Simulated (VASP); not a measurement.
# InSe in VASP: single point with PBEsol+D4

Aim: the single point of InSe with PBEsol+D4.

Everything below comes from runs of VASP 6.6.1. Logs are shortened: lines on timing, memory, paths and dates and some standing lists are left out, and cuts for length are marked.

## Step 1: The slab as given

The cell holds a slab with vacuum, 4 atoms: a = 3.892 Å, b = 3.892 Å, c = 28.760 Å, α = 90.00°, β = 90.00°, γ = 120.00°.

The cell was built by a generator and needn't be a form met in nature.

## Step 2: Single point, PBEsol+D4

The input, INCAR:

```
  PREC = Accurate
  ENCUT = 520
  EDIFF = 1E-7
  ISMEAR = 0
  SIGMA = 0.04
  LREAL = False
  LASPH = True
  NELM = 100
  ALGO = Fast
  ISIF = 2
  LWAVE = False
  LCHARG = False
  LDIPOL = True
  IDIPOL = 3
  DIPOL = 0.5 0.5 0.362
  GGA = PS
  IVDW = 13
  NBANDS = 27
```

The input, KPOINTS:

```
Automatic mesh
0
Gamma
  12 12 1
```

The input, POSCAR:

```
InSe
1.0
    3.8924619657      0.0000000000      0.0000000000
   -1.9462309829      3.3709709455      0.0000000000
    0.0000000000      0.0000000000     28.7600000000
Se In
2 2
Direct
    0.6666666667      0.3333333333      0.2678302487
    0.6666666667      0.3333333333      0.4563511750
    0.3333333333      0.6666666667      0.3142505151
    0.3333333333      0.6666666667      0.4100597258
```

Potentials or basis: VASP PAW PBE potentials, release 64 (Se, In_d).

Launch:

```sh
> cat potpaw_PBE.64/Se/POTCAR potpaw_PBE.64/In_d/POTCAR > POTCAR
> mpirun -np 1 vasp_std > vasp.out
```

OUTCAR:

```text
PREC = Accurate
   ENCUT = 520
   EDIFF = 1E-7
   ISMEAR = 0
   LREAL = False
   LASPH = True
   NELM = 100
   ISIF = 2
   GGA = PS
   IVDW = 13

 ion  position               nearest neighbor table
   1  0.667  0.333  0.268-   3 2.61   3 2.61   3 2.61
   2  0.667  0.333  0.456-   4 2.61   4 2.61   4 2.61
   3  0.333  0.667  0.314-   1 2.61   1 2.61   1 2.61   4 2.76
   4  0.333  0.667  0.410-   2 2.61   2 2.61   2 2.61   3 2.76

  LATTYP: Found a hexagonal cell.
 ALAT       =     3.8924619657
 C/A-ratio  =     7.3886399542

  Lattice vectors:

 A1 = (   3.8924619657,   0.0000000000,   0.0000000000)
 A2 = (  -1.9462309829,   3.3709709455,   0.0000000000)
 A3 = (   0.0000000000,   0.0000000000,  28.7600000000)

Analysis of symmetry for initial positions (statically):
=====================================================================
 Subroutine PRICEL returns:
 Original cell was already a primitive cell.

 Routine SETGRP: Setting up the symmetry group for a
 hexagonal supercell.

 Subroutine GETGRP returns: Found  6 space group operations
 (whereof  6 operations were pure point group operations)
 out of a pool of 24 trial point group operations.

The static configuration has the point symmetry C_3v.

Analysis of symmetry for dynamics (positions and initial velocities):
=====================================================================
 Subroutine PRICEL returns:
 Original cell was already a primitive cell.

 Routine SETGRP: Setting up the symmetry group for a
 hexagonal supercell.

 Subroutine GETGRP returns: Found  6 space group operations
 (whereof  6 operations were pure point group operations)
 out of a pool of 24 trial point group operations.

The dynamic configuration has the point symmetry C_3v.

 Subroutine INISYM returns: Found  6 space group operations
 (whereof  6 operations are pure point group operations),
 and found     1 'primitive' translations

----------------------------------------------------------------------------------------

                                     Primitive cell

  volume of cell :     377.3708

  direct lattice vectors                    reciprocal lattice vectors
     3.892461966  0.000000000  0.000000000     0.256906813  0.148325218  0.000000000
    -1.946230983  3.370970945  0.000000000     0.000000000  0.296650436  0.000000000
     0.000000000  0.000000000 28.760000000     0.000000000  0.000000000  0.034770515

  length of vectors
     3.892461966  3.892461966 28.760000000     0.296650436  0.296650436  0.034770515

  position of ions in fractional coordinates (direct lattice)
     0.666666667  0.333333333  0.267830249
     0.666666667  0.333333333  0.456351175
[... 87 lines left out ...]
   NUPDOWN=      -1.0000    fix difference up-down
   EMIN   =  10.00;   EMAX   =-10.00  energy-range for DOS
   EFERMI =   0.00;   METHOD = LEGACY
   ISMEAR =     0;   SIGMA  =   0.04  broadening in eV -4-tet -1-fermi 0-gaus
   EFERMI_NEDOS =   21; number of points for ismear=-14 and -15
   IALGO  =     68    algorithm
   IMIX   =      4    mixing-type and parameters
     AMIX     =   0.40;   BMIX     =  1.00
     AMIX_MAG =   1.60;   BMIX_MAG =  1.00
  volume/ion in A,a.u.               =      94.34       636.66
  Fermi-wavevector in a.u.,A,eV,Ry     =   0.761634  1.439281  7.892564  0.580087
  Thomas-Fermi vector in A             =   1.860918
   LORBIT       =      0    0 simple, 1 ext, 2 COOP (PROOUT), +10 PAW based schemes
   GGA     = PS    functional components
   LHFCALC =     F    Hartree Fock is set to
   AEXX    =    0.0000 exact exchange contribution
   IVDW    =    13    specifies the selected vdW correction
   LEPSILON=     F    determine dielectric tensor
   LRPA    =     F    only Hartree local field effects (RPA)
 non-spin polarized calculation
 RMM-DIIS sequential band-by-band and
 Gauss-broadening in eV      SIGMA  =   0.04
  energy-cutoff  :      520.00
  volume of cell :      377.37
 maximum number of plane-waves:     10186
 NGX is ok and might be reduce to    30
   NGX = 15   NGY = 15   NGZ =107

 number of electron      38.0000014 magnetization

 dipolmoment           0.000000      0.000000     -0.000611 electrons x Angstroem

 Free energy of the ion-electron system (eV)
  ---------------------------------------------------
  ext. energy  EPLUGINS =         0.00000000
  ---------------------------------------------------
  free energy    TOTEN  =       -15.51328258 eV

  energy without entropy =      -15.51328258  energy(sigma->0) =      -15.51328258

 E-fermi :  -3.0938     XC(G=0):  -3.0787

 val. band max:       -3.3144422014   @ k =   0.1667   0.0833   0.0000
 cond. band min:      -1.2301031654   @ k =   0.0000   0.0000   0.0000
 fundamental gap:      2.0843390360
 Fermi energy:        -3.0938396145

 k-point     1 :       0.0000    0.0000    0.0000
  band No.  band energies     occupation
      1     -17.1400      2.00000
      2     -16.9365      2.00000
      3     -16.9365      2.00000
      4     -16.8450      2.00000
      5     -16.8450      2.00000
      6     -16.8309      2.00000
[... 559 lines left out ...]
     26       4.9418      0.00000
     27       5.1831      0.00000

------------------------ aborting loop because EDIFF is reached ----------------------------------------

 vacuum level on the upper side and lower side of the slab       (xc-potential included)        -0.046        -0.037

  DFT-D4 for vdW energy calculation

  Edisp (eV):   -0.56153

  FORCE on cell =-STRESS in cart. coord.  units (eV):
  Direction    XX          YY          ZZ          XY          YZ          ZX
  --------------------------------------------------------------------------------------
  -------------------------------------------------------------------------------------
  Total       1.27029     1.27029     0.06848    -0.00000     0.00000    -0.00000
  in kB       5.39316     5.39316     0.29075    -0.00000     0.00000    -0.00000
  external pressure =        3.69 kB  Pullay stress =        0.00 kB

 VOLUME and BASIS-vectors are now :
 -----------------------------------------------------------------------------
  energy-cutoff  :      520.00
  volume of cell :      377.37
      direct lattice vectors                 reciprocal lattice vectors
     3.892461966  0.000000000  0.000000000     0.256906813  0.148325218  0.000000000
    -1.946230983  3.370970945  0.000000000     0.000000000  0.296650436  0.000000000
     0.000000000  0.000000000 28.760000000     0.000000000  0.000000000  0.034770515

 POSITION                                       TOTAL-FORCE (eV/Angst)
 -----------------------------------------------------------------------------------
      1.94623      1.12366      7.70280        -0.000000      0.000000     -0.020126
      1.94623      1.12366     13.12466         0.000000     -0.000000      0.048521
     -0.00000      2.24731      9.03784        -0.000000      0.000000      0.019939
     -0.00000      2.24731     11.79332         0.000000     -0.000000     -0.048334
 -----------------------------------------------------------------------------------
    total drift:                               -0.000000      0.000000      0.000044

  FREE ENERGIE OF THE ION-ELECTRON SYSTEM (eV)
  ---------------------------------------------------
  free  energy   TOTEN  =       -16.0748100728 eV

  energy  without entropy=      -16.0748100728  energy(sigma->0) =      -16.07481007

 vacuum level on the upper side and lower side of the slab         2.771         2.779
```

stdout:

```text
POSCAR found type information on POSCAR SeIn
 POSCAR found :  2 types and       4 ions
 scaLAPACK will be used
 -----------------------------------------------------------------------------
|                                                                             |
|                                                                             |
|     You enforced a specific xc type in the INCAR file but a different       |
|     I HOPE YOU KNOW WHAT YOU ARE DOING!                                     |
|                                                                             |
 -----------------------------------------------------------------------------

 LDA part: xc-table for (Slater+PW92), standard interpolation
 POSCAR, INCAR and KPOINTS ok, starting setup
 FFT: planning ... GRIDC
 FFT: planning ... GRID_SOFT
 FFT: planning ... GRID
 WAVECAR not read
 entering main loop
```

Run time: 14 min. Hardware: 1 thread of AMD EPYC 7R43 (Zen 3), shared host; peak memory 0.51 GiB.

Results:

```yaml
Free_energy: -16.0748 eV
Largest_force: 0.049 eV/Å
Band_gap_on_the_k_mesh: 2.08 eV, indirect (least direct gap 2.09 eV)
Dispersion_energy_per_atom: -0.140 eV
```

Forces in eV/Å, atoms in the order of the input:
```
Se   0.000  0.000 -0.020
Se   0.000  0.000  0.049
In   0.000  0.000  0.020
In   0.000  0.000 -0.048
```

Caveat: the PAW data sets were made with another functional, which shifts forces and pressure a little; spin-orbit coupling is left out, which moves the levels of the heavy elements. PBEsol gaps usually lie below the measured ones, often by a third to a half.
